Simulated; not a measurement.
# ZrO (Cmmm) in the unnamed code: convergence with scf convergence dr2 threshold

Aim: find how far scf convergence dr2 threshold must go before the results for ZrO settle, at HSE06. This setting moves, with any that are tied to it; all else stays.

Everything below comes from runs of the unnamed code. Logs are shortened: lines on timing, memory, paths and dates and some standing lists are left out, and cuts for length are marked.

**1. The crystal as given**

Symmetry: Cmmm, No. 65, orthorhombic system. The conventional cell has a = 3.653 Å, b = 5.838 Å, c = 2.620 Å, α = 90.00°, β = 90.00°, γ = 90.00°. Zr (site symmetry mmm) has 2 O at 1.83 Å as nearest neighbours. Around O (site symmetry mmm) lie 2 Zr at 1.83 Å.

The cell was built by a generator and needn't be a form met in nature.

**2. With scf convergence dr2 threshold 0.01**

The input, input.yaml:

```yaml
crystal:
  lattice:
    - [1.82663986, -2.91884927, 0.0]
    - [1.82663986, 2.91884927, 0.0]
    - [0.0, 0.0, 2.61993837]
  atoms:
    - { symbol: Zr, position: [0.0, 0.0, 0.0] }
    - { symbol: O, position: [0.5, 0.5, 0.0] }
hamiltonian:
  xc: hse06
  pseudopotentials: { kind: paw }
kpoints:
  mp_grid: { grid: [5, 5, 5] }
scf:
  occupations: { method: gaussian, width: 0.1 }
  convergence: { dr2_threshold: 0.01 }
output:
  forces: true
  stress: true
  eigenvalues: true
```

Potentials or basis: unnamed-code PAW.

On the command line:

```bash
$ dft run input.yaml --threads 2 --pin off --max-ram 5632MiB --backend cpu --events-out ev --progress --plain --runs-dir out
```

It took 11 s on 2 threads of Arm Neoverse V2, shared host; peak memory 0.74 GiB.

What came out:

| Item | Value |
| --- | --- |
| Free energy | -4751.9263 eV |
| Pressure | 59.8 GPa |
| Band gap on the k mesh | none (metal or under the smearing width) |

**3. With scf convergence dr2 threshold 0.001**

Changes to input.yaml since step 2:

```diff
@@ -15,3 +15,3 @@
   occupations: { method: gaussian, width: 0.1 }
-  convergence: { dr2_threshold: 0.01 }
+  convergence: { dr2_threshold: 0.001 }
 output:
```

Potentials or basis: unnamed-code PAW.

On the command line:

```bash
$ dft run input.yaml --threads 2 --pin off --max-ram 5632MiB --backend cpu --events-out ev --progress --plain --runs-dir out
```

It took 11 s on 2 threads of Arm Neoverse V2, shared host; peak memory 0.74 GiB.

What came out:

| Quantity | Value |
| --- | --- |
| Free energy | -4751.9263 eV |
| Pressure | 59.8 GPa |
| Band gap on the k mesh | none (metal or under the smearing width) |

**4. With scf convergence dr2 threshold 0.0001**

Changes to input.yaml since step 3:

```diff
@@ -15,3 +15,3 @@
   occupations: { method: gaussian, width: 0.1 }
-  convergence: { dr2_threshold: 0.001 }
+  convergence: { dr2_threshold: 0.0001 }
 output:
```

On the command line:

```bash
$ dft run input.yaml --threads 2 --pin off --max-ram 5632MiB --backend cpu --events-out ev --progress --plain --runs-dir out
```

It took 11 s on 2 threads of Arm Neoverse V2, shared host; peak memory 0.74 GiB.

What came out:

| Quantity | Value |
| --- | --- |
| Free energy | -4751.9263 eV |
| Pressure | 59.8 GPa |
| Band gap on the k mesh | none (metal or under the smearing width) |

**5. With scf convergence dr2 threshold 1e-05**

Changes to input.yaml since step 4:

```diff
@@ -15,3 +15,3 @@
   occupations: { method: gaussian, width: 0.1 }
-  convergence: { dr2_threshold: 0.0001 }
+  convergence: { dr2_threshold: 1.0e-05 }
 output:
```

On the command line:

```bash
$ dft run input.yaml --threads 2 --pin off --max-ram 5632MiB --backend cpu --events-out ev --progress --plain --runs-dir out
```

It took 11 s on 2 threads of Arm Neoverse V2, shared host; peak memory 0.74 GiB.

What came out:

```yaml
Free_energy: -4751.9263 eV
Pressure: 59.8 GPa
Band_gap_on_the_k_mesh: none (metal or under the smearing width)
```

**6. With scf convergence dr2 threshold 1e-06**

Changes to input.yaml since step 5:

```diff
@@ -15,3 +15,3 @@
   occupations: { method: gaussian, width: 0.1 }
-  convergence: { dr2_threshold: 1.0e-05 }
+  convergence: { dr2_threshold: 1.0e-06 }
 output:
```

Potentials or basis: unnamed-code PAW.

On the command line:

```bash
$ dft run input.yaml --threads 2 --pin off --max-ram 5632MiB --backend cpu --events-out ev --progress --plain --runs-dir out
```

Wall time 11 s (2 threads of Arm Neoverse V2, shared host); peak memory 0.74 GiB.

Results (log left out):

```
Free energy            : -4751.9263 eV
Pressure               : 59.8 GPa
Band gap on the k mesh : none (metal or under the smearing width)
```

**7. With scf convergence dr2 threshold 1e-07**

Changes to input.yaml since step 6:

```diff
@@ -15,3 +15,3 @@
   occupations: { method: gaussian, width: 0.1 }
-  convergence: { dr2_threshold: 1.0e-06 }
+  convergence: { dr2_threshold: 1.0e-07 }
 output:
```

On the command line:

```bash
$ dft run input.yaml --threads 2 --pin off --max-ram 5632MiB --backend cpu --events-out ev --progress --plain --runs-dir out
```

Wall time 11 s (2 threads of Arm Neoverse V2, shared host); peak memory 0.74 GiB.

It converged, with:

```
Free energy            : -4751.9263 eV
Pressure               : 59.8 GPa
Band gap on the k mesh : none (metal or under the smearing width)
```

**8. With scf convergence dr2 threshold 1e-09**

Changes to input.yaml since step 7:

```diff
@@ -15,3 +15,3 @@
   occupations: { method: gaussian, width: 0.1 }
-  convergence: { dr2_threshold: 1.0e-07 }
+  convergence: { dr2_threshold: 1.0e-09 }
 output:
```

On the command line:

```bash
$ dft run input.yaml --threads 2 --pin off --max-ram 5632MiB --backend cpu --events-out ev --progress --plain --runs-dir out
```

Wall time 11 s (2 threads of Arm Neoverse V2, shared host); peak memory 0.74 GiB.

Results (log left out):

```yaml
Free_energy: -4751.9263 eV
Pressure: 59.8 GPa
Band_gap_on_the_k_mesh: none (metal or under the smearing width)
```

**9. With scf convergence dr2 threshold 1e-11**

Changes to input.yaml since step 8:

```diff
@@ -15,3 +15,3 @@
   occupations: { method: gaussian, width: 0.1 }
-  convergence: { dr2_threshold: 1.0e-09 }
+  convergence: { dr2_threshold: 1.0e-11 }
 output:
```

Potentials or basis: unnamed-code PAW.

On the command line:

```bash
$ dft run input.yaml --threads 2 --pin off --max-ram 5632MiB --backend cpu --events-out ev --progress --plain --runs-dir out
```

What it wrote:

```text
Warning: output.stress: scf.exx.energy_threshold = 1e-6 eV is looser than the 2e-8 eV advised for a stress under a hybrid functional (1e-8 eV for each atom of the cell: 2). Every SCF of the exchange loop can meet its threshold on dr2 while the loop round them stops early: no threshold on dr2 bounds what that leaves in the stress. Set scf.exx.energy_threshold to 2e-8 eV or tighter. The threshold is the loop's pass mark: a loop that does not reach it within its budget of cycles ends unconverged, and scf.exx.energy_threshold's page has the law
Warning: RAYON_NUM_THREADS=2 ignored (pool sized by the plan → 2); use --threads N
Engine: dft, aarch64-unknown-linux-gnu
Pseudopotentials: kind: paw
Pseudopotential: Zr, paw, valence charge 12, recommended cutoff 420 eV (normal), Zr.paw
Pseudopotential: O, paw, valence charge 6, recommended cutoff 420 eV (normal), O.paw
Functional definition: HSE06
  parameter a = 0.25
  parameter omega = 0.11/bohr
  exchange = pbe_x - a*pbe_x_sr(omega) + a*exact_x_sr(omega)
  correlation = pbe_c
Crystal: 2 atoms, lattice volume = 27.937 Å³
Basis set: ecut = 420 eV, 559 PW (Γ), exchange–correlation on 48×48×36 points (8 copies of the dense FFT grid, shifted against one another)
Bands: 13, of which v1, the nominal top of the filled ones, is band 9 counted from 1 (8 counted from 0)
Symmetry: 8 space group operations
Space group: Cmmm (ITA 65), of the structure as read, at distance tolerance 3.0e-5 Å
k-points: 27 of 125
Non-local potential: Zr, projectors of the file, l = 0: 3, l = 1: 2, l = 2: 2, l = 3: 2
Non-local potential: O, projectors of the file, l = 0: 2, l = 1: 2, l = 2: 1
PAW form: soft (Blöchl's): semilocal exchange-correlation on the pseudo side does not see the compensation charge
PAW frozen core: Zr, regenerated for the run's functional, and the local potential with it (the file was generated under x = pbe(κ = 0.804, μ = 0.2195149727645171), c = pbe(β = 0.06672455060314922))
PAW frozen core: O, regenerated for the run's functional, and the local potential with it (the file was generated under x = pbe(κ = 0.804, μ = 0.2195149727645171), c = pbe(β = 0.06672455060314922))
PAW one-centre angular grid: Zr, 590 points (default); XC on 64 Gauss nodes
PAW one-centre angular grid: O, 110 points (default); XC on 96 Gauss nodes
Initial density: superposition of atomic densities (neutral atoms: chi_scale 0, normalization atom), corrected by the library's trained network
Initial wavefunctions: pseudopotential atomic-orbital guess
Functional: x = pbe(κ = 0.804, μ = 0.2195149727645171), c = pbe(β = 0.06672455060314922), warm-up for x = pbe(κ = 0.804, μ = 0.2195149727645171) + 0.25 (exact − pbe) at short range (hse, ω = 0.20786987370883472 Å⁻¹), c = pbe(β = 0.06672455060314922); HSE06 as pw.x's `hse` composes it (authors' and Libxc's form: `xc: wpbeh`)
SCF iter   1: F=—  HF=-4750.012673 eV  |F-HF|=—  |Δ(HF+E_count)|=         —  Δρ=2.19e-2  dr2=1.27e-1  ethr=1.77e-3  ⟨swp⟩=5.9  Hψ=1502  notcnv=0
preconditioner: auto → none  [insulator: Δε(μ)=0.184 eV  Ē_g=10.540 eV  σ=0.100 eV  W_gap=0.64  n_scr=8 (ndim 8)  ℏωp=22.2 eV  f_vac=0.000  D(μ)=1.18/eV (n_scr^D=8)]
iter 2 solved again at ethr=6.21e-5 eV; its pass at ethr=7.07e-4 eV (dr2=1.12e-2 eV) is discarded
SCF iter   2: F=—  HF=-4749.983996 eV  |F-HF|=—  |Δ(HF+E_count)|=   2.87e-2  Δρ=7.94e-3  dr2=1.07e-2  ethr=6.21e-5  ⟨swp⟩=2.6  Hψ=1356  notcnv=0
SCF iter   3: F=—  HF=-4749.983559 eV  |F-HF|=—  |Δ(HF+E_count)|=   4.37e-4  Δρ=2.04e-3  dr2=4.31e-4  ethr=5.95e-5  ⟨swp⟩=2.9  Hψ=640  notcnv=0
SCF iter   4: F=—  HF=-4749.983658 eV  |F-HF|=—  |Δ(HF+E_count)|=   9.94e-5  Δρ=3.62e-4  dr2=1.85e-5  ethr=2.39e-6  ⟨swp⟩=3.2  Hψ=717  notcnv=0
SCF iter   5: F=—  HF=-4749.983657 eV  |F-HF|=—  |Δ(HF+E_count)|=   1.40e-6  Δρ=7.50e-5  dr2=5.78e-7  ethr=1.03e-7  ⟨swp⟩=3.7  Hψ=775  notcnv=0
SCF iter   6: F=—  HF=-4749.983657 eV  |F-HF|=—  |Δ(HF+E_count)|=   2.05e-7  Δρ=1.55e-5  dr2=4.72e-8  ethr=3.21e-9  ⟨swp⟩=3.3  Hψ=799  notcnv=0
SCF iter   7: F=—  HF=-4749.983657 eV  |F-HF|=—  |Δ(HF+E_count)|=   1.03e-8  Δρ=2.66e-6  dr2=9.44e-10  ethr=2.62e-10  ⟨swp⟩=3.0  Hψ=643  notcnv=0
SCF iter   8: F=—  HF=-4749.983657 eV  |F-HF|=—  |Δ(HF+E_count)|=  1.82e-12  Δρ=3.24e-7  dr2=1.97e-11  ethr=5.24e-12  ⟨swp⟩=3.8  Hψ=832  notcnv=0
[... 24 lines left out ...]
SCF iter   3: F=—  HF=-4751.926330 eV  |F-HF|=—  |Δ(HF+E_count)|=   6.92e-7  Δρ=3.41e-5  dr2=4.02e-7  ethr=2.42e-9  ⟨swp⟩=3.0  Hψ=761  notcnv=0
SCF iter   4: F=—  HF=-4751.926330 eV  |F-HF|=—  |Δ(HF+E_count)|=   9.16e-8  Δρ=3.11e-5  dr2=2.39e-7  ethr=1.58e-9  ⟨swp⟩=3.4  Hψ=762  notcnv=0
SCF iter   5: F=—  HF=-4751.926330 eV  |F-HF|=—  |Δ(HF+E_count)|=   1.15e-8  Δρ=9.03e-6  dr2=2.94e-8  ethr=1.09e-9  ⟨swp⟩=3.0  Hψ=715  notcnv=0
SCF iter   6: F=—  HF=-4751.926330 eV  |F-HF|=—  |Δ(HF+E_count)|=   2.36e-8  Δρ=1.80e-6  dr2=1.21e-9  ethr=9.94e-11  ⟨swp⟩=3.1  Hψ=864  notcnv=0
SCF iter   7: F=—  HF=-4751.926330 eV  |F-HF|=—  |Δ(HF+E_count)|=  5.82e-11  Δρ=3.08e-7  dr2=3.28e-11  ethr=5.11e-12  ⟨swp⟩=3.2  Hψ=841  notcnv=0
SCF iter   8: F=-4751.926330 eV  HF=-4751.926330 eV  |F-HF|=9.09e-13  |Δ(HF+E_count)|=    0.00e0  Δρ=8.66e-8  dr2=1.97e-12  ethr=1.00e-12  ⟨swp⟩=2.5  Hψ=624  notcnv=0
SCF 3 converged in 8 iterations: F = -4751.926330 eV  dr2 = 1.97e-12
  Residual-converged pass: ⟨swp⟩=4.3  Hψ=1100  notcnv=0  max |occ|·‖R‖ = 9.7e-9 eV (tolerance 1.0e-8 eV)  dr2=2.68e-12  dr2_onsite=1.81e-13  max |Δocc| = 5.7e-13
hybrid outer 2: dexx = +5.848e-6 eV, tail = 3.83e-9 eV, Δε = 7.76e-3 eV (about 1.61e-4 eV left of the loop's levels)
hybrid SCF converged: 2 outer / 14 inner (+9 warm-up), last move |dexx| = 5.85e-6 eV, tail = 3.83e-9 eV
Stability not checked: this state was not tested for a lower state beside it, because the functional holds exact exchange (a hybrid, or Hartree-Fock), whose exchange loop this test does not read (fock_operator; see scf.lower_state_search)
Free energy (F): -4751.926330 eV
Frozen-core exchange: fock
Harris-Foulkes:  -4751.926330 eV  (|F-HF|=9.09e-13)
Internal energy: -4751.920826 eV  (E = F + TS)
E sigma→0 (E₀):  -4751.923578 eV
Entropy (-TS):   -0.005504 eV (-2.752 meV/atom)
Fermi energy:    14.537275 eV
--- Per-component energies (eV) ---
  E_band       = -110.430758
  E_kinetic    = 526.205217
  E_local      = -1009.082690  (includes V_loc(G=0)·N_el)
  E_nonlocal   = 126.626630
  E_hartree    = 343.366060
  E_xc         = -191.887984
  E_vxc        = -230.869969  (∫ρ·V_xc dr)
  E_exx        = -51.553143  (= α·E_x^exact, valence–valence)
  E_paw        = -3110.877781  (= ΣΔE_a)
  E_vpaw       = -106.938278  (= ΣTr[D̂ρ^β])
  E_aug_tail   = 0.002507  (compensation charges beyond the density's cutoff)
  E_ewald      = -1384.298883
  E_core_change = -0.420759  (= ΣΔE_core)
  E_smearing   = -0.005504  (= −TS)
  E_closure    = -0.000000  (closes the sum)
  Σ components = -4751.926330   (vs F -4751.926330, Δ=0.00e0)
--- Forces (eV/Å), atoms counted from 1 ---
  atom   1  Zr     0.00000000     0.00000000     0.00000000
  atom   2  O      0.00000000    -0.00000000     0.00000000
  max |Σ_I F_I| component: 3.16e-30 eV/Å
--- Stress (GPa, compression-positive) ---
      134.528869       0.000000      -0.000000
        0.000000      -1.791111       0.000000
       -0.000000       0.000000      46.788017
  P = ⅓ Tr σ = 59.8419 GPa (598.419 kbar)
--- Band table (eV; the first three rows and the last of 27) ---
  k-point 0: bands = ["-38.3998", "-15.8841", "-14.8489", "-13.5644", "-8.8763", "8.4046", "9.9536", "10.5110", "10.9453", "12.8165", "13.8750", "20.2222", "20.6243"]
  k-point 1: bands = ["-38.2488", "-15.7671", "-14.7243", "-14.6719", "-8.6442", "8.6205", "8.7160", "11.0226", "12.3595", "14.4178", "14.8082", "17.3643", "17.6195"]
  k-point 2: bands = ["-37.9935", "-16.2198", "-15.5705", "-14.5127", "-8.2390", "7.0762", "8.9967", "11.1702", "14.5364", "14.5493", "14.6957", "15.5276", "19.0616"]
  k-point 26: bands = ["-37.9511", "-16.1316", "-15.6743", "-14.8864", "-8.2311", "7.4033", "8.1823", "11.1230", "11.2719", "13.6529", "18.5035", "19.8700", "22.0167"]
```

It took 12 s on 2 threads of Arm Neoverse V2, shared host; peak memory 0.74 GiB.

What came out:

```yaml
Free_energy: -4751.9263 eV
Pressure: 59.8 GPa
Band_gap_on_the_k_mesh: none (metal or under the smearing width)
```

**10. The series at a glance**

```csv
scf convergence dr2 threshold,"energy less the tightest run, at zero smearing (meV/atom)",SCF cycles,CPU time (s),peak memory (GiB)
0.01,0.00,16,19,0.74
0.001,0.00,16,19,0.74
0.0001,0.00,16,19,0.74
1e-05,0.00,17,19,0.74
1e-06,0.00,19,19,0.74
1e-07,0.00,20,19,0.74
1e-09,0.00,21,20,0.74
1e-11,0.00,23,20,0.74
```

Against the tightest run, the energy stays within 1 meV/atom from 0.01 on. The tightest run that finished is the yardstick and may itself not be fully converged.

Caveats: all runs use coarse meshes; the pressure on the cell as given is tens of GPa; the PAW data sets come from PBE, with cores solved anew for the run's functional, which leaves a small shift of forces and pressure; the thresholds are loose for stress.
